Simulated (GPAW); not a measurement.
The system is CeN.

```
Ce N
1.0
     0.00000    2.50550    2.50550
     2.50550    0.00000    2.50550
     2.50550    2.50550    0.00000
Ce N
1 1
Direct
  0.50000 0.50000 0.50000
  0.00000 0.00000 0.00000
```

The cell was built by a generator and isn't the measured one.

- Program: GPAW 26.7.0
- Task: relaxation of cell and atoms
- Functional: LDA
- Potentials or basis: the program's PAW data sets (release 1.2.1) made for this functional
- Cutoff: 800 eV
- Basis: pw
- k mesh: 7 × 7 × 7
- Occupations: fermi-dirac, width 0.05 eV
- Spin: collinear spin, ferromagnetic start
- Starting moments: [1.0, 0.0] μB
- Hubbard terms: Ce f U = 8 eV

At the start: pressure -9.1 GPa; volume 15.73 Å³/atom.

**Question.** How do energy, volume and symmetry change on relaxing?

**Answer.** Over 4 steps the energy falls by 20.1 meV/atom and the volume is 14.99 Å³/atom (-4.7 %); space group Fm-3m (No. 225, to 0.05 Å); moment 0.00 μB per cell.

The path:
| step | energy change (eV) | largest force (eV/Å) | pressure (GPa) | volume (Å³) |
| --- | --- | --- | --- | --- |
| 1 | 0.0000 | 0.0000 | -9.13 | 31.46 |
| 2 | -0.0265 | 0.0000 | -5.70 | 30.86 |
| 3 | -0.0401 | 0.0000 | 0.37 | 29.93 |
| 4 | -0.0402 | 0.0000 | -0.02 | 29.99 |

Final structure:
```yaml
crystal:
  lattice:
    - [0.00000, 2.46589, 2.46589]
    - [2.46589, 0.00000, 2.46589]
    - [2.46589, 2.46589, 0.00000]
  atoms:
    - { symbol: Ce, position: [0.50000, 0.50000, 0.50000] }
    - { symbol: N, position: [0.00000, 0.00000, 0.00000] }
```

Caveat: one-centre terms of the f shell are cut off; the magnetic or orbital state may not be the lowest; each step starts from the last one's moments, so a moment once lost doesn't come back; the real-space grid changes only in steps as the cell moves.

Timing: the LDA+U cell relaxation behind this (2 atoms in its input) needed 2.5 min on one thread of Arm Neoverse V1. The host was shared with other jobs.
